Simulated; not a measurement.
# Quadrupolar parameters in FeBiO₃ at a changed volume

The cell is a COD entry, relaxed with PBE at fixed cell and then changed (volume scaled by 0.94, ions relaxed).

```
CELL_PARAMETERS angstrom
2.72787 1.57493 2.25066
-2.72787 1.57493 2.25066
0.00000 -3.14987 2.25066
ATOMIC_POSITIONS crystal
Fe 0.50000 0.50000 0.50000
Bi 0.00000 0.00000 0.00000
O 0.00000 0.50000 0.50000
O 0.50000 0.00000 0.50000
O 0.50000 0.50000 0.00000
```

Atom numbers follow the list; atoms alike are taken as one site, whose name carries the number of the first.

All values are calculated (DFT, PBE, plane waves and PAW, scalar-relativistic, collinear spin, 420 eV cutoff, Γ-centred 12×12×12 k-points, Fermi–Dirac smearing 0.05 eV), not measured. Start moments as typed (μB): 5 on each Fe, none on the rest. The program fits them to the shells of the files, so those used differ somewhat.

V_zz is the principal component of the electric field gradient with the largest magnitude, η = (V_xx − V_yy)/V_zz and C_Q = eQV_zz/h.

209Bi: I = 9/2, Q = -516.0 mb; ¹⁷O: I = 5/2, Q = -25.58 mb. Quadrupole moments are those of Pyykkö's year-2017 table.

Problem. What field gradients does the calculation give at each kind of site?

Solution. 

```json
{"site": "Fe", "atoms (order as listed)": "1", "first shell": "6 O at 1.94 Å", "V_zz (10²¹ V/m²)": "-0.020", "η": "0.00", "C_Q (MHz)": "–"}
{"site": "Bi", "atoms (order as listed)": "2", "first shell": "12 O at 2.73–2.75 Å", "V_zz (10²¹ V/m²)": "0.91", "η": "0.00", "C_Q (MHz)": "-11.4"}
{"site": "O", "atoms (order as listed)": "3, 4, 5", "first shell": "2 Fe at 1.94 Å, angle 180°; also 4 Bi at 2.73–2.75 Å", "V_zz (10²¹ V/m²)": "4.39", "η": "0.06", "C_Q (MHz)": "-2.71"}
```

An axis of threefold or higher order runs through Fe and Bi, so V_zz lies along it and η is zero. At O V_zz points along the line of its two bonds (within 2°).

Fe has no stable isotope with a ground-state quadrupole moment in the table, so no C_Q is given.

The run finds no gap above 0.1 eV (a metal, or nearly one), so the gradients can move by 10 % or more with the k-mesh. Spin–orbit coupling is left out, which by the program's warning shifts gradients at and beside heavy atoms such as Bi by some per cent, and by up to a factor of two. Semilocal functionals can leave a metal where correlation in the d or f shell opens a gap in the real compound, and that would change the values at and beside Fe. Measured BiFeO3 orders antiferromagnetically, but in this run all moments are parallel, as the start or the cell imposes: fields and spin densities carried over to other atoms belong to this order alone, and gaps, moments and gradients can differ too.

The relaxation (1 step) took 47 s of wall time (47 s of CPU time) and 0.92 GiB at its peak, on 1 thread of Intel Xeon 6975P-C (Granite Rapids) (x86_64; 16 cores open to the job, memory cap 3.0 GiB, no GPU), a shared host with a load of 0.6 a core.
